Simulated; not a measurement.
Method: DFT PBE, scalar-relativistic, plane waves, PAW. All cells share a 420 eV cutoff and Γ-centred k meshes spaced about 0.3 Å⁻¹ or finer (0.25 for metals, 2π included). No spin polarisation.

This relaxed InGaPdSe2 cell comes from a structure search over trial cells.

```
CELL_PARAMETERS angstrom
-1.92670 1.92670 7.42308
1.92670 -1.92670 7.42308
1.92670 1.92670 -7.42308
ATOMIC_POSITIONS crystal
In 0.00000 0.00000 0.00000
Ga 0.75000 0.25000 0.50000
Pd 0.25000 0.75000 0.50000
Se 0.62360 0.62360 0.00000
Se 0.37640 0.37640 0.00000
```

Wave vectors count in units of this cell's reciprocal vectors.

**Question.** Is this structure dynamically stable?

**Answer.** It is unstable on this q mesh. The phonons at Γ go imaginary, to 76i cm⁻¹ at q = (0.00, 0.00, 0.00). (Phonon run: 12×12×12 k mesh, Gaussian smearing of 0.10 eV.) A kick in a repeat of the cell lowered it by 72 meV/atom on a coarse mesh, into P1, which no converged run confirmed. In is surrounded by 8 Se at 3.29 Å; Ga is surrounded by 4 Se at 2.69 Å and 4 Pd at 2.72 Å; around Pd lie 4 Se at 2.69 Å and 4 Ga at 2.72 Å; Se has 2 Ga at 2.69 Å, 2 Pd at 2.69 Å and 4 In at 3.29 Å.

Phonons of metals hang on the k mesh and the smearing.

Wall time of the runs, where recorded: PBE cell relaxation (5 atoms), 6.2 min on one thread; PBE phonon run, 19 min on 3 threads. They ran on Intel Xeon at 2.7 GHz. This isn't a like-for-like benchmark. The hosts were shared with other jobs. The program was a development build.
